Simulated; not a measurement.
Theory: DFT PBE, scalar-relativistic, plane waves, PAW. Settings: cutoff 420 eV, Γ-centred meshes spaced at most about 0.3 Å⁻¹, and about 0.25 Å⁻¹ or finer for metals (2π included), Gaussian smearing. No spin polarisation.

All energies are static (0 K, no zero-point motion).

Compare these two cells of AlGa3Sb2, each relaxed at this level.

A.

```
Al Ga Sb
1.0
     4.12374    0.00000    0.00000
    -2.06187    3.57126    0.00000
     0.00000    0.00000    9.35760
Al Ga Sb
1 3 2
Direct
  0.00000 0.00000 0.00000
  0.66667 0.33333 0.34939
  0.33333 0.66667 0.65062
  0.00000 0.00000 0.50000
  0.33333 0.66667 0.17593
  0.66667 0.33333 0.82407
```

B.

```
Al Ga Sb
1.0
     3.06681   -5.11314    0.00000
     3.06681    5.11314    0.00000
     0.00000    0.00000    4.83469
Al Ga Sb
1 3 2
Direct
  0.50000 0.50000 0.19773
  0.24201 0.24201 0.64671
  0.75799 0.75799 0.64671
  0.00000 0.00000 0.14255
  0.72357 0.27643 0.88791
  0.27643 0.72357 0.88791
```

Question: Which is lower in energy, and by how much?

Answer: A is lower, by 84 meV/atom. A has space group P-3m1 (No. 164), 23.0 Å³/atom and no gap on its mesh; B has space group Cmm2 (No. 35), 25.3 Å³/atom and no gap. Counting Sb atoms around Al and Ga (those within 1.25 times the shortest such distance or 1.15 times the sum of covalent radii; the shortest distance is added where it is long for a bond; a slash parts the counts of unlike sites), A has Al 6, Ga 3/6 from 3.9 Å and B has Al 2, Ga 2 from 3.1 Å/2+2. The denser one is the lower, and pressure would at first widen the difference. Even the lower one lies +0.05 eV/atom against the reference forms of the elements (uncorrected), so neither is stable at this level. Both come from invented guesses. The lowest form computed isn't among them: it has space group P3m1 (No. 156), 23.6 Å³/atom and lies 8 meV/atom below the best shown.

Spin–orbit coupling, which can matter for Sb, is left out. Cells relaxed within their symmetry can be saddle points. Some candidate types were left out of the draw beforehand, so a known form may be missing.
